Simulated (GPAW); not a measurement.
# Work function of B/Au(100) at several levels

How far do functional and basis move the work function of B/Au(100)?

Program: GPAW 26.7.0. Level of theory: GPAW, PAW setups; slab in vacuum, relaxation, in the first sound run; inputs show where later runs differ. Results are calculated unless marked as measured.

Report form: the programs' logs are mostly left out.

## Step 1: The structure

The cell holds 5 atoms: 4 Au and 1 B. Cell: a = 2.885 Å, b = 2.885 Å, c = 24.320 Å, α = 90.0°, β = 90.0°, γ = 90.0°. Vacuum lies along c.

## Step 2: Relaxing the atoms

The atoms are relaxed first, since the surface dipole, and with it the work function, follows the positions of the outer layers. The lowest 2 atoms are held at bulk positions and keep their forces.

Input file run.py:

```python
import json
import numpy as np
from ase import Atoms
from ase.constraints import FixAtoms
from ase.optimize import BFGS
from gpaw import GPAW, PW

slab = Atoms(
    ['Au', 'Au', 'Au', 'Au', 'B'],
    positions=[
        [1.44250, 1.44250, 8.00000],
        [0.00000, 0.00000, 10.04000],
        [1.44250, 1.44250, 12.08000],
        [0.00000, 0.00000, 14.12000],
        [0.00000, 0.00000, 16.32000]],
    cell=[[2.885, 0.0, 0.0], [0.0, 2.885, 0.0], [0.0, 0.0, 24.32]],
    pbc=[True, True, False])

slab.calc = GPAW(mode=PW(500), xc='PBE', kpts={'size': (11, 11, 1), 'gamma': True},
                 occupations={'name': 'fermi-dirac', 'width': 0.1}, nbands='200%',
                 convergence={'density': 1e-05}, maxiter=200,
                 poissonsolver={'dipolelayer': 'xy'},
                 symmetry={'tolerance': 1e-3, 'extra_ids': [1, 1, 0, 0, 0]}, txt='slab.txt')
result = {}
slab.set_constraint(FixAtoms([0, 1]))
path = []
opt = BFGS(slab, maxstep=0.2)
opt.attach(lambda: path.append((slab.get_potential_energy(), slab.positions.tolist(), slab.get_forces().tolist())))
result['relaxed'] = bool(opt.run(fmax=0.03, steps=40))
result['path'] = path
energy = slab.get_potential_energy()
fermi = slab.calc.get_fermi_level()
v = slab.calc.get_electrostatic_potential().mean((0, 1)) - fermi
n = slab.calc.get_pseudo_density().mean((0, 1))
L = slab.cell[2, 2]
z = np.arange(len(v)) * L / len(v)
low, high = slab.positions[:, 2].min(), slab.positions[:, 2].max()
below, above = np.interp([low - 5.8, high + 5.8], z, v)
slopes = [np.interp(x, z, np.gradient(v, z)) for x in (low - 5.8, high + 5.8)]
eps = np.array([[slab.calc.get_eigenvalues(k, s) for k in range(len(slab.calc.get_ibz_k_points()))]
                for s in range(slab.calc.get_number_of_spins())]) - fermi
top, bottom = eps[eps < 0].max(), eps[eps > 0].min()
dipole = slab.get_dipole_moment()[2]
print(f'energy {energy:.4f} eV, Fermi level {fermi:.4f} eV, dipole {dipole:.5f} e A')
print(f'potential 5.8 A off the faces, from the Fermi level: lower {below:.4f} eV, upper {above:.4f} eV')
print(f'slope of the potential there: lower {slopes[0]:.5f}, upper {slopes[1]:.5f} eV/A')
print(f'nearest levels on the mesh: {top:.4f} and {bottom:.4f} eV')
print('magnetic moment', round(slab.get_magnetic_moment(), 3))
result.update(energy=energy, fermi=fermi, dipole=dipole, below=below, above=above, slopes=slopes, edges=[top, bottom],
              z=z.tolist(), v=v.tolist(), n=n.tolist(), positions=slab.positions.tolist(),
              forces=slab.get_forces(apply_constraint=False).tolist(), moments=slab.get_magnetic_moments().tolist())
json.dump(result, open('result.json', 'w'))
```

The run is started by

```
$ OMP_NUM_THREADS=1 OPENBLAS_NUM_THREADS=1 python run.py
```

It took 50 min on 1 thread of Arm Neoverse N1, shared host; peak memory 0.29 GiB.

Relaxation path:

| step | energy less that of the first step (eV) | largest force (eV/Å) |
| --- | --- | --- |
| 1 | 0.0000 | 1.7856 |
| 2 | -0.0554 | 1.5144 |
| 3 | -0.1213 | 1.2066 |
| 4 | -0.1566 | 0.4454 |
| 5 | -0.1621 | 0.2375 |
| 6 | -0.1651 | 0.2812 |
| 7 | -0.1701 | 0.4060 |
| 8 | -0.1803 | 0.5162 |
| 9 | -0.1907 | 0.4529 |
| 10 | -0.1968 | 0.2990 |
| 11 | -0.2009 | 0.3241 |
| 12 | -0.2057 | 0.2843 |
| 13 | -0.2106 | 0.2354 |
| 14 | -0.2138 | 0.1446 |
| 15 | -0.2148 | 0.0450 |
| 16 | -0.2149 | 0.0086 |

The atoms that moved most (Å):

| atom | dx | dy | dz | length |
| --- | --- | --- | --- | --- |
| Au4 | 0.000 | 0.000 | 0.355 | 0.355 |
| B5 | 0.000 | 0.000 | 0.184 | 0.184 |
| Au3 | 0.000 | 0.000 | 0.128 | 0.128 |

Final coordinates:

```xyz
5
Lattice="2.8850 0.0000 0.0000 0.0000 2.8850 0.0000 0.0000 0.0000 24.3200" Properties=species:S:1:pos:R:3
Au    1.4425    1.4425    8.0000
Au    0.0000    0.0000   10.0400
Au    1.4425    1.4425   12.2084
Au    0.0000    0.0000   14.4745
B     0.0000    0.0000   16.5043
```

This step gave:

```yaml
dipole_along_the_normal: -0.03384 e·Å
levels_nearest_the_fermi_level_on_the_mesh: -0.01620, 0.01133 eV from the Fermi level
upper_work_function: 5.859 eV
lower_work_function: 5.134 eV
```

Electrostatic potential energy of an electron (without an applied field's), less the Fermi level, planar mean against z:

z (Å), electrostatic potential energy of an electron (without an applied field's), less the Fermi level, planar mean (eV) and a bar from the least value:
```
      0.0        5.5 ##############################
      0.5        5.1 #############################
      1.0        5.1 #############################
      1.5        5.1 #############################
      2.0        5.1 #############################
      2.5        5.1 #############################
      3.0        5.1 #############################
      3.5        5.1 #############################
      4.0        5.1 #############################
      4.5        5.1 #############################
      5.0        5.1 #############################
      5.5        5.1 #############################
      6.0        4.9 #############################
      6.5        4.3 ############################
      7.0        1.5 #########################
      7.5       -8.5 #############
      8.0      -19.4 #
      8.5       -9.0 #############
      9.0       -1.4 ######################
      9.5       -8.2 ##############
     10.0      -19.6 
     10.5      -10.3 ###########
     11.0       -0.7 ######################
     11.5       -4.0 ###################
     12.0      -17.2 ###
     12.5      -15.1 ######
     13.0       -2.5 ####################
     13.5       -0.6 ######################
     14.0      -10.3 ###########
     14.5      -20.0 
     15.0       -8.5 #############
     15.5        0.6 ########################
     16.0       -1.2 ######################
     16.5       -9.0 #############
     17.0       -0.6 ######################
     17.5        4.1 ############################
     18.0        5.4 ##############################
     18.5        5.8 ##############################
     19.0        5.8 ##############################
     19.5        5.9 ##############################
     20.0        5.9 ##############################
     20.5        5.9 ##############################
     21.0        5.9 ##############################
     21.5        5.9 ##############################
     22.0        5.9 ##############################
     22.5        5.9 ##############################
     23.0        5.9 ##############################
     23.5        5.9 ##############################
     24.0        5.8 ##############################
```

The pseudo valence density, planar mean oscillates, so the rows of the table below give means over windows of 2.12 Å about each position, cut where the curve ends. Its maxima inside the range that stand out by 2 % of the span (Å: e/Å³): 7.9: 1.08, 10.0: 1.12, 12.2: 1.11, 14.5: 1.11. Its minima: 9.1: 0.337, 11.2: 0.284, 13.3: 0.240.

The pseudo valence density, planar mean by z; means over each step:

z (Å), pseudo valence density, planar mean (e/Å³) and a bar:
```
     3.18       0.00 
     5.30       0.00 
     7.42       0.51 ########################
     9.54       0.64 ##############################
    11.66       0.61 #############################
    13.78       0.58 ###########################
    15.90       0.28 #############
    18.02       0.04 ##
    20.14       0.00 
    22.26       0.00
```

The relaxation lowered the energy of the cell by 0.215 eV (energies extrapolated to zero smearing; the optimiser's log prints free energies). The largest force left on a free atom is 0.0086 eV/Å.

## Step 3: The slab's potential

The work function is the vacuum plateau of the electrostatic potential less the Fermi level; a dipole layer lets the two faces have plateaus of their own.

This step: GPAW, PAW setups; slab in vacuum (GPAW 26.7.0).

Edit run.py of step 2 so:

```diff
@@ -3,4 +3,2 @@
 from ase import Atoms
-from ase.constraints import FixAtoms
-from ase.optimize import BFGS
 from gpaw import GPAW, PW
@@ -12,5 +10,5 @@
         [0.00000, 0.00000, 10.04000],
-        [1.44250, 1.44250, 12.08000],
-        [0.00000, 0.00000, 14.12000],
-        [0.00000, 0.00000, 16.32000]],
+        [1.44250, 1.44250, 12.20842],
+        [-0.00000, 0.00000, 14.47450],
+        [-0.00000, 0.00000, 16.50432]],
     cell=[[2.885, 0.0, 0.0], [0.0, 2.885, 0.0], [0.0, 0.0, 24.32]],
@@ -22,10 +20,4 @@
                  poissonsolver={'dipolelayer': 'xy'},
-                 symmetry={'tolerance': 1e-3, 'extra_ids': [1, 1, 0, 0, 0]}, txt='slab.txt')
+                 symmetry={'tolerance': 1e-3}, txt='slab.txt')
 result = {}
-slab.set_constraint(FixAtoms([0, 1]))
-path = []
-opt = BFGS(slab, maxstep=0.2)
-opt.attach(lambda: path.append((slab.get_potential_energy(), slab.positions.tolist(), slab.get_forces().tolist())))
-result['relaxed'] = bool(opt.run(fmax=0.03, steps=40))
-result['path'] = path
 energy = slab.get_potential_energy()
```

It took 3.4 min on 1 thread; peak memory 0.28 GiB.

This step gave:

| Property | Result |
| --- | --- |
| dipole along the normal | -0.03357 e·Å |
| levels nearest the Fermi level on the mesh | -0.01615, 0.01128 eV from the Fermi level |

Table of electrostatic potential energy of an electron (without an applied field's), less the Fermi level, planar mean by z:

z (Å), electrostatic potential energy of an electron (without an applied field's), less the Fermi level, planar mean (eV) and a bar from the least value:
```
      0.0        5.5 ##############################
      0.5        5.1 #############################
      1.0        5.1 #############################
      1.5        5.1 #############################
      2.0        5.1 #############################
      2.5        5.1 #############################
      3.0        5.1 #############################
      3.5        5.1 #############################
      4.0        5.1 #############################
      4.5        5.1 #############################
      5.0        5.1 #############################
      5.5        5.1 #############################
      6.0        4.9 #############################
      6.5        4.3 ############################
      7.0        1.5 #########################
      7.5       -8.5 #############
      8.0      -19.4 #
      8.5       -9.0 #############
      9.0       -1.4 ######################
      9.5       -8.2 ##############
     10.0      -19.6 
     10.5      -10.3 ###########
     11.0       -0.7 ######################
     11.5       -4.0 ###################
     12.0      -17.2 ###
     12.5      -15.1 ######
     13.0       -2.5 ####################
     13.5       -0.6 ######################
     14.0      -10.3 ###########
     14.5      -20.0 
     15.0       -8.5 #############
     15.5        0.6 ########################
     16.0       -1.2 ######################
     16.5       -9.0 #############
     17.0       -0.6 ######################
     17.5        4.1 ############################
     18.0        5.4 ##############################
     18.5        5.8 ##############################
     19.0        5.8 ##############################
     19.5        5.9 ##############################
     20.0        5.9 ##############################
     20.5        5.9 ##############################
     21.0        5.9 ##############################
     21.5        5.9 ##############################
     22.0        5.9 ##############################
     22.5        5.9 ##############################
     23.0        5.9 ##############################
     23.5        5.9 ##############################
     24.0        5.8 ##############################
```

Pseudo valence density, planar mean against z:

z (Å), pseudo valence density, planar mean (e/Å³) and a bar:
```
      4.0       0.00 
      4.5       0.00 
      5.0       0.00 
      5.5       0.00 
      6.0       0.01 
      6.5       0.04 #
      7.0       0.18 #####
      7.5       0.55 ###############
      8.0       1.08 ##############################
      8.5       0.58 ################
      9.0       0.34 #########
      9.5       0.54 ###############
     10.0       1.09 ##############################
     10.5       0.62 #################
     11.0       0.29 ########
     11.5       0.40 ###########
     12.0       0.95 ##########################
     12.5       0.84 #######################
     13.0       0.35 #########
     13.5       0.26 #######
     14.0       0.60 ################
     14.5       1.09 ##############################
     15.0       0.53 ###############
     15.5       0.25 #######
     16.0       0.21 ######
     16.5       0.19 #####
     17.0       0.18 #####
     17.5       0.07 ##
     18.0       0.02 #
     18.5       0.00 
     19.0       0.00 
     19.5       0.00 
     20.0       0.00
```

Force by atom:

| atom | x (eV/Å) | y (eV/Å) | z (eV/Å) | size |
| --- | --- | --- | --- | --- |
| Au1 | 0.000 | 0.000 | -0.416 | 0.416 |
| Au2 | 0.000 | 0.000 | 0.412 | 0.412 |
| Au3 | 0.000 | 0.000 | 0.005 | 0.005 |
| Au4 | 0.000 | 0.000 | 0.005 | 0.005 |
| B5 | 0.000 | 0.000 | -0.007 | 0.007 |

The potential is flat to 2.9e-5 eV/Å where it is read, so the vacuum is wide enough.

## Step 4: Self-consistent run: xc = "RPBE"

The same geometry under RPBE, to see how far the functional moves the levels against the vacuum.

Edit run.py of step 3 so:

```diff
@@ -16,3 +16,3 @@
 
-slab.calc = GPAW(mode=PW(500), xc='PBE', kpts={'size': (11, 11, 1), 'gamma': True},
+slab.calc = GPAW(mode=PW(500), xc='RPBE', kpts={'size': (11, 11, 1), 'gamma': True},
                  occupations={'name': 'fermi-dirac', 'width': 0.1}, nbands='200%',
```

Elapsed: 3.7 min, on 1 thread; peak memory 0.28 GiB.

Numbers from this step:

```yaml
dipole_along_the_normal: -0.03765 e·Å
levels_nearest_the_fermi_level_on_the_mesh: -0.02076, 0.01525 eV from the Fermi level
upper_work_function: 5.762 eV
lower_work_function: 4.948 eV
```

The electrostatic potential energy of an electron (without an applied field's), less the Fermi level, planar mean oscillates, so the rows of the table below give means over windows of 2.22 Å about each position, cut where the curve ends. Its maxima inside the range that stand out by 2 % of the span (Å: eV): 9.0: -1.50, 11.1: -0.482, 13.3: -0.107, 15.6: 0.991. Its minima: 8.0: -19.5, 10.0: -19.9, 12.3: -19.7, 14.5: -20.2, 16.5: -9.17.

Electrostatic potential energy of an electron (without an applied field's), less the Fermi level, planar mean against z; means over each step:

z (Å), electrostatic potential energy of an electron (without an applied field's), less the Fermi level, planar mean (eV) and a bar from the least value:
```
     1.11        5.0 ############################
     3.33        4.9 ############################
     5.55        4.7 ############################
     7.77       -8.0 ##
     9.99       -9.1 
    12.21       -8.9 #
    14.43       -9.0 
    16.65       -1.4 ################
    18.87        5.6 ##############################
    21.09        5.8 ##############################
    23.31        5.7 ##############################
```

The pseudo valence density, planar mean by z:

z (Å), pseudo valence density, planar mean (e/Å³) and a bar:
```
      4.0       0.00 
      4.5       0.00 
      5.0       0.00 
      5.5       0.00 
      6.0       0.01 
      6.5       0.04 #
      7.0       0.18 #####
      7.5       0.55 ###############
      8.0       1.08 ##############################
      8.5       0.58 ################
      9.0       0.34 #########
      9.5       0.54 ###############
     10.0       1.09 ##############################
     10.5       0.62 #################
     11.0       0.29 ########
     11.5       0.40 ###########
     12.0       0.95 ##########################
     12.5       0.84 #######################
     13.0       0.35 #########
     13.5       0.26 #######
     14.0       0.60 ################
     14.5       1.10 ##############################
     15.0       0.53 ###############
     15.5       0.25 #######
     16.0       0.21 ######
     16.5       0.19 #####
     17.0       0.18 #####
     17.5       0.07 ##
     18.0       0.02 #
     18.5       0.00 
     19.0       0.00 
     19.5       0.00 
     20.0       0.00
```

Force by atom:

| atom | x (eV/Å) | y (eV/Å) | z (eV/Å) | size |
| --- | --- | --- | --- | --- |
| Au1 | 0.000 | 0.000 | -0.621 | 0.621 |
| Au2 | 0.000 | 0.000 | 0.431 | 0.431 |
| Au3 | 0.000 | 0.000 | 0.020 | 0.020 |
| Au4 | 0.000 | 0.000 | -0.026 | 0.026 |
| B5 | 0.000 | 0.000 | 0.196 | 0.196 |

The upper face's work function is 5.762 eV, against 5.859 eV in the first plane-wave PBE run at this geometry.

## Step 5: OptPBE vdW: xc = "optPBE-vdW"

The same geometry under optPBE-vdW, to see how far the functional moves the levels against the vacuum (the van der Waals functionals take revPBE setups).

Edit run.py of step 4 so:

```diff
@@ -16,3 +16,3 @@
 
-slab.calc = GPAW(mode=PW(500), xc='RPBE', kpts={'size': (11, 11, 1), 'gamma': True},
+slab.calc = GPAW(mode=PW(500), xc='optPBE-vdW', kpts={'size': (11, 11, 1), 'gamma': True},
                  occupations={'name': 'fermi-dirac', 'width': 0.1}, nbands='200%',
```

The job ended after 4 min (1 thread; peak memory 0.43 GiB).

This step gave:

| Quantity | Value |
| --- | --- |
| dipole along the normal | -0.03316 e·Å |
| levels nearest the Fermi level on the mesh | -0.005363, 0.05021 eV from the Fermi level |
| upper work function | 6.013 eV |
| lower work function | 5.297 eV |

The upper face's work function is 6.013 eV, against 5.859 eV in the first plane-wave PBE run at this geometry.

## Step 6: Self-consistent run: xc = "vdW-DF2"

The same geometry under vdW-DF2, to see how far the functional moves the levels against the vacuum (the van der Waals functionals take revPBE setups).

Edit run.py of step 5 so:

```diff
@@ -16,3 +16,3 @@
 
-slab.calc = GPAW(mode=PW(500), xc='optPBE-vdW', kpts={'size': (11, 11, 1), 'gamma': True},
+slab.calc = GPAW(mode=PW(500), xc='vdW-DF2', kpts={'size': (11, 11, 1), 'gamma': True},
                  occupations={'name': 'fermi-dirac', 'width': 0.1}, nbands='200%',
```

It took 8.6 min on 1 thread; peak memory 0.43 GiB.

Numbers from this step:

```
dipole along the normal                    : -0.03315 e·Å
levels nearest the Fermi level on the mesh : -0.03090, 0.004012 eV from the Fermi level
upper work function                        : 6.199 eV
lower work function                        : 5.482 eV
```

The electrostatic potential energy of an electron (without an applied field's), less the Fermi level, planar mean oscillates, so the rows of the table below give means over windows of 2.22 Å about each position, cut where the curve ends. Its maxima inside the range that stand out by 2 % of the span (Å: eV): 9.0: -1.76, 11.1: -0.749, 13.3: -0.364, 15.6: 0.876. Its minima: 8.0: -19.6, 10.0: -20.0, 12.2: -19.8, 14.5: -20.3, 16.5: -8.96.

The electrostatic potential energy of an electron (without an applied field's), less the Fermi level, planar mean by z; means over each step:

| z (Å) | electrostatic potential energy of an electron (without an applied field's), less the Fermi level, planar mean (eV) |
| --- | --- |
| 1.11 | 5.51 |
| 3.33 | 5.48 |
| 5.55 | 5.22 |
| 7.77 | -8.01 |
| 9.99 | -9.32 |
| 12.21 | -9.06 |
| 14.43 | -9.11 |
| 16.65 | -1.20 |
| 18.87 | 6.05 |
| 21.09 | 6.20 |
| 23.31 | 6.18 |

The upper face's work function is 6.199 eV, against 5.859 eV in the first plane-wave PBE run at this geometry.

[end of part 1 of 2]

[Logs are printed without paths, hosts, clocks, repeated set-up lines and the standing remarks that a program may print on its own settings, such as how far it seeks lower states.]

[Hosts, paths, dates, database ids (printed as entryN), source tags and the programs' standing remarks are cut or masked in the printed files.]
